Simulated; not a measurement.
Level of theory: DFT PBE, scalar-relativistic, plane waves, PAW. Several structures of Ti6Mo from a search were relaxed, and the powder pattern of one of them was computed from 10° to 70° in 2θ (λ = 1.5406 Å).

Cu Kα1 powder pattern (kinematic, no thermal factors).
```tsv
2θ (°)	relative intensity
20.18	43
34.17	22
38.96	58
41.03	100
44.26	5
47.95	4
52.77	6
56.04	5
56.28	18
60.41	4
62.45	6
63.42	2
```

Question: Which structure gives it?
A.

Space group Fm-3m (No. 225). a = 8.033 Å, b = 8.033 Å, c = 8.033 Å, α = 90.00°, β = 90.00°, γ = 90.00°
```
atom  site  symmetry       x       y       z
  Ti   24d      m.mm  0.0000  0.7500  0.7500
  Mo    4b      m-3m  0.5000  0.0000  0.0000
```

B.

Space group I4/mmm (No. 139). a = 6.533 Å, b = 6.533 Å, c = 5.943 Å, α = 90.00°, β = 90.00°, γ = 90.00°
```tsv
atom	site	symmetry	x	y	z
Ti	8f	..2/m	0.2500	0.2500	0.2500
Ti	4c	mmm.	0.0000	0.5000	0.0000
Mo	2b	4/mmm	0.0000	0.0000	0.5000
```

C.

Space group P4/mmm (No. 123). a = 5.308 Å, b = 5.308 Å, c = 4.598 Å, α = 90.00°, β = 90.00°, γ = 90.00°
```json
{"atom": "Ti", "site": "2e", "symmetry": "mmm.", "x": "0.5000", "y": "0.0000", "z": "0.5000"}
{"atom": "Ti", "site": "4j", "symmetry": "m.2m", "x": "0.2431", "y": "0.2431", "z": "0.0000"}
{"atom": "Mo", "site": "1b", "symmetry": "4/mmm", "x": "0.0000", "y": "0.0000", "z": "0.5000"}
```

Answer: B. Its strongest line, at 2θ = 41.03°, has d = λ/(2 sin θ) = 2.198 Å and is the (2 0 2) reflection of the conventional I4/mmm cell with a = 6.533 Å, c = 5.943 Å. The others have their strongest lines at 38.8° (Fm-3m); 39.2° (P4/mmm). In energy it is the lowest of those shown.

These are computed cells and needn't be stable.

Cost: 3 of the runs behind this (PBE cell relaxation; inputs of 7 atoms) took 24 to 62 s of wall time each, on one thread of Intel Xeon 6975P-C (Granite Rapids). Launch command: `dft run input.yaml --threads 1 --pin off --max-ram 2560MiB --backend cpu --events-out ev --progress --plain --runs-dir out`. The hosts were shared with other jobs. The program was a development build.
